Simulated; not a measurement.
The system is MnSi.

```
CELL_PARAMETERS angstrom
0.00000 2.52722 2.52722
2.52722 0.00000 2.52722
2.52722 2.52722 0.00000
ATOMIC_POSITIONS crystal
Mn 0.00000 0.00000 0.00000
Si 0.25000 0.25000 0.25000
```

The cell was built by a generator and needn't be a form met in nature.

| Item | Value |
| --- | --- |
| Program | unnamed code |
| Task | relaxation of cell and atoms |
| Functional | PBEsol0 |
| Potentials or basis | built-in PAW |
| Cutoff | 420 eV (not typed: the program's choice for these potentials) |
| k mesh | 5 × 5 × 5 |
| Occupations | fermi-dirac, width 0.05 eV |
| Spin | collinear spin, ferromagnetic start |
| Starting moments | [4.0, 0.0] μB |

At the start: volume 16.14 Å³/atom.

Q: Where does the relaxation end?

A: It ends after 9 steps and the volume is 22.22 Å³/atom (+37.7 %); space group F-43m (No. 216, to 0.05 Å); moment 3.00 μB per cell.

The path:
| step | energy change (eV) | largest force (eV/Å) | volume (Å³) |
| --- | --- | --- | --- |
| 1 | 0.0000 | 0.0000 | 32.28 |
| 2 | -0.5624 | 0.0000 | 35.73 |
| 3 | -0.8799 | 0.0000 | 41.02 |
| 4 | -0.9155 | 0.0000 | 43.37 |
| 5 | -0.9165 | 0.0000 | 43.94 |
| 6 | -0.9332 | 0.0000 | 43.94 |
| 7 | -0.9338 | 0.0000 | 44.37 |
| 8 | -0.9338 | 0.0000 | 44.44 |
| 9 | -0.9340 | 0.0000 | 44.44 |

Final structure:
```
CELL_PARAMETERS angstrom
0.00000 2.81130 2.81130
2.81130 0.00000 2.81130
2.81130 2.81130 0.00000
ATOMIC_POSITIONS crystal
Mn 0.00000 0.00000 0.00000
Si 0.25000 0.25000 0.25000
```

Caveat: the k mesh is coarse (spacing up to 0.43 Å⁻¹), so the values aren't converged, least of all with exact exchange; the magnetic or orbital state may not be the lowest; the volume moved by over 15 %; the plane-wave basis is chosen anew once the cell has moved, so the energies of steps on either side of that aren't comparable; the PAW data sets come from PBE, with cores solved anew for the run's functional, which leaves a small shift of forces and pressure.

A run of the PBEsol0 cell relaxation behind this (2 atoms in its input) needed 3.6 min on 2 threads of Arm Neoverse V1, with a peak memory of 0.88 GiB. Command: `dft run input.yaml --threads 2 --pin off --max-ram 5632MiB --backend cpu --events-out ev --progress --plain --runs-dir out`. The host was shared with other jobs. The program was a development build.
